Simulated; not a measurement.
## K$_{3}$RuO$_{3}$ (Cmcm) at 2 levels of theory

One geometry, relaxed with PBE; plane waves with PAW potentials, scalar-relativistic. Collinear spin, ending at 2.0 μB a primitive cell. Gaps are the least over mesh and band path; pressure is positive in compression.

```
K Ru O
1.0
     4.64384   -5.58695    0.00000
     4.64384    5.58695    0.00000
     0.00000    0.00000    5.57983
K Ru O
6 2 6
Direct
  0.60769 0.39231 0.25000
  0.39231 0.60769 0.75000
  0.32193 0.09104 0.75000
  0.09104 0.32193 0.25000
  0.67807 0.90896 0.25000
  0.90896 0.67807 0.75000
  0.19818 0.80182 0.25000
  0.80182 0.19818 0.75000
  0.36708 0.63292 0.25000
  0.31241 0.04619 0.25000
  0.95381 0.68759 0.25000
  0.63292 0.36708 0.75000
  0.68759 0.95381 0.75000
  0.04619 0.31241 0.75000
```

```
level  cutoff (eV)  k mesh  gap (eV)  pressure (GPa)  largest moment (μB)
  PBE          420   6×6×6      0.36             0.0                 0.46
```

Task: What comes out on the same cell with r2SCAN?

Result:
```json
{"level": "r2SCAN", "cutoff (eV)": "500", "k mesh": "6×6×6", "gap (eV)": "0.85", "pressure (GPa)": "-1.9", "largest moment (μB)": "0.50"}
```

The state reached may not be the lowest one.

The structure comes from a proposed guess; another structure or a mixture of phases may lie lower.

Cost: 4 of the runs behind this (inputs of 14 atoms) needed 50 s to 12 min of wall time each, on one thread of Intel Xeon 6975P-C (Granite Rapids). Of these: PBE cell relaxation (2 runs), 50 s to 7.2 min each; r2SCAN single point, 12 min. This isn't a like-for-like benchmark. The hosts were shared, so the times are rough. The program was a development build.
